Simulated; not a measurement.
Two states of CrHgF6

```
F Cr Hg
1.0
     5.28612   -0.00038    0.00241
    -2.64339    4.58482   -0.00140
     0.00246   -3.05662    4.91663
F Cr Hg
6 1 1
Direct
  0.29070 0.83899 0.76312
  0.92360 0.18489 0.79340
  0.61423 0.52690 0.76585
  0.77398 0.17185 0.22060
  0.06196 0.82494 0.19534
  0.36648 0.44254 0.19517
  0.01404 0.00581 0.97153
  0.51545 0.98219 0.48239
```

The numbers come from plane-wave PAW DFT: r2SCAN, with U_eff = 1.52 eV on Cr d (all-electron-ortho-atomic projectors), 500 eV, 4×5×4 Γ-centred k points, methfessel-paxton occupations (width 0.211 eV). Nothing was relaxed. The cell carries a charge of +1 e on a uniform background.

State A: Cr7 up (collinear spin). State B: no moments (no spin polarisation).

**Question.** Which state is lower, and how do they differ?

**Answer.** State A is lower by 192.8 meV an atom at zero smearing; in free energy at this smearing B lies +191.3 meV an atom from A.

```
state  free energy (meV/atom)  largest moment in a small sphere (μB)  net moment (μB/cell)  gap on mesh (eV)  pressure (GPa)  largest force (eV/Å)
    A                     0.0                                   1.91                  1.00              0.11             n/a                  2.19
    B                   191.3                                   0.00                  0.00             metal             n/a                  3.21
```

Origin: a strained cell with displaced atoms, so it need not be a known compound. Caveats: another magnetic order, which this cell may not hold, can open a gap; the k mesh is coarse if the cell is a metal; atoms or cell far from equilibrium; charged cell with a uniform background; wide smearing; the gap is not wide against the smearing; odd electron count without spin polarisation, so a magnetic state may lie lower.

Run times: of two timed runs behind this (inputs of 8 atoms), the shorter took 60 s of wall time and the longer 1.9 min, on one thread (processor not recorded). The program was a development build.
